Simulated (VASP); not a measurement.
Here is a VASP 6.6.1 calculation.

File POSCAR:

```
CaF2
1.0
    3.5855300000      0.0000000000      0.0000000000
   -1.7927700000      3.1051600000      0.0000000000
    0.0000000000      0.0000000000      4.3060900000
Ca F
1 2
Direct
    0.0000000000      0.0000000000      0.0000000000
    0.3333300000      0.6666700000      0.7766100000
    0.6666700000      0.3333300000      0.2233900000
```

INCAR.step1

```
  PREC = Accurate
  ENCUT = 900
  EDIFF = 1E-7
  ISMEAR = -1
  SIGMA = 0.05
  LREAL = False
  LASPH = True
  NELM = 100
  ALGO = Normal
  ISIF = 2
  LWAVE = False
  LCHARG = True
  GGA = PE
```

Contents of KPOINTS.step1:

```
regular mesh
0
Gamma
  9 9 6
```

The input INCAR.step2:

```
  PREC = Accurate
  ENCUT = 900
  EDIFF = 1E-7
  ISMEAR = 0
  SIGMA = 0.05
  LREAL = False
  LASPH = True
  NELM = 100
  ALGO = Normal
  ISIF = 2
  LWAVE = False
  LCHARG = False
  GGA = PE
  ICHARG = 11
```

The input KPOINTS.step2:

```
path GMKGALHA,LM,KH
20
line-mode
reciprocal
 0.0000000000  0.0000000000  0.0000000000  G
 0.5000000000  0.0000000000  0.0000000000  M

 0.5000000000  0.0000000000  0.0000000000  M
 0.3333333333  0.3333333333  0.0000000000  K

 0.3333333333  0.3333333333  0.0000000000  K
 0.0000000000  0.0000000000  0.0000000000  G

 0.0000000000  0.0000000000  0.0000000000  G
 0.0000000000  0.0000000000  0.5000000000  A

 0.0000000000  0.0000000000  0.5000000000  A
 0.5000000000  0.0000000000  0.5000000000  L

 0.5000000000  0.0000000000  0.5000000000  L
 0.3333333333  0.3333333333  0.5000000000  H

 0.3333333333  0.3333333333  0.5000000000  H
 0.0000000000  0.0000000000  0.5000000000  A

 0.5000000000  0.0000000000  0.5000000000  L
 0.5000000000  0.0000000000  0.0000000000  M

 0.3333333333  0.3333333333  0.0000000000  K
 0.3333333333  0.3333333333  0.5000000000  H
```

Potentials or basis: VASP PAW PBE potentials, release 54 (Ca_sv, F).

Command:

```sh
$ cat potpaw_PBE.54/Ca_sv/POTCAR potpaw_PBE.54/F/POTCAR > POTCAR
$ cp INCAR.step1 INCAR
$ cp KPOINTS.step1 KPOINTS
$ mpirun -np 1 vasp_std > vasp.out
$ cp INCAR.step2 INCAR
$ cp KPOINTS.step2 KPOINTS
$ mpirun -np 1 vasp_std > vasp.out
```

Predict the band gap along the path.

6.58 eV, direct.

Predict the band gap on the k mesh.

6.58 eV, direct.

Levels at the corners of the path, in eV from the valence-band top:
| point | band 8 | band 9 | band 10 | band 11 | band 12 | band 13 | band 14 | band 15 | band 16 |
| --- | --- | --- | --- | --- | --- | --- | --- | --- | --- |
| Γ | -1.61 | -1.61 | -0.36 | -0.36 | 0.00 | 6.58 | 9.29 | 9.29 | 9.54 |
| M | -0.95 | -0.89 | -0.88 | -0.65 | -0.58 | 8.01 | 8.53 | 10.15 | 10.38 |
| M | -0.95 | -0.89 | -0.88 | -0.65 | -0.58 | 8.01 | 8.53 | 10.15 | 10.38 |
| K | -1.16 | -1.16 | -0.66 | -0.66 | -0.39 | 8.03 | 9.03 | 9.03 | 10.62 |
| K | -1.16 | -1.16 | -0.66 | -0.66 | -0.39 | 8.03 | 9.03 | 9.03 | 10.62 |
| Γ | -1.61 | -1.61 | -0.36 | -0.36 | 0.00 | 6.58 | 9.29 | 9.29 | 9.54 |
| Γ | -1.61 | -1.61 | -0.36 | -0.36 | 0.00 | 6.58 | 9.29 | 9.29 | 9.54 |
| A | -1.51 | -1.17 | -0.86 | -0.48 | -0.48 | 9.09 | 9.09 | 9.09 | 9.81 |
| A | -1.51 | -1.17 | -0.86 | -0.48 | -0.48 | 9.09 | 9.09 | 9.09 | 9.81 |
| L | -1.37 | -1.12 | -0.74 | -0.36 | -0.15 | 8.53 | 9.62 | 10.01 | 10.26 |
| L | -1.37 | -1.12 | -0.74 | -0.36 | -0.15 | 8.53 | 9.62 | 10.01 | 10.26 |
| H | -1.54 | -1.30 | -0.71 | -0.34 | -0.34 | 9.20 | 9.20 | 9.70 | 10.63 |
| H | -1.54 | -1.30 | -0.71 | -0.34 | -0.34 | 9.20 | 9.20 | 9.70 | 10.63 |
| A | -1.51 | -1.17 | -0.86 | -0.48 | -0.48 | 9.09 | 9.09 | 9.09 | 9.81 |
| L | -1.37 | -1.12 | -0.74 | -0.36 | -0.15 | 8.53 | 9.62 | 10.01 | 10.26 |
| M | -0.95 | -0.89 | -0.88 | -0.65 | -0.58 | 8.01 | 8.53 | 10.15 | 10.38 |
| K | -1.16 | -1.16 | -0.66 | -0.66 | -0.39 | 8.03 | 9.03 | 9.03 | 10.62 |
| H | -1.54 | -1.30 | -0.71 | -0.34 | -0.34 | 9.20 | 9.20 | 9.70 | 10.63 |

Caveat: the log is that of the step along the path at fixed density, whose energy, stress, charges and moments have no meaning. PBE gaps usually lie below the measured ones, often by a third to a half.

Time and hardware: the PBE band structure behind this (3 atoms in its input) took 12 min on one MPI rank of AMD EPYC 7571. The host was shared with other jobs, which can slow a run.
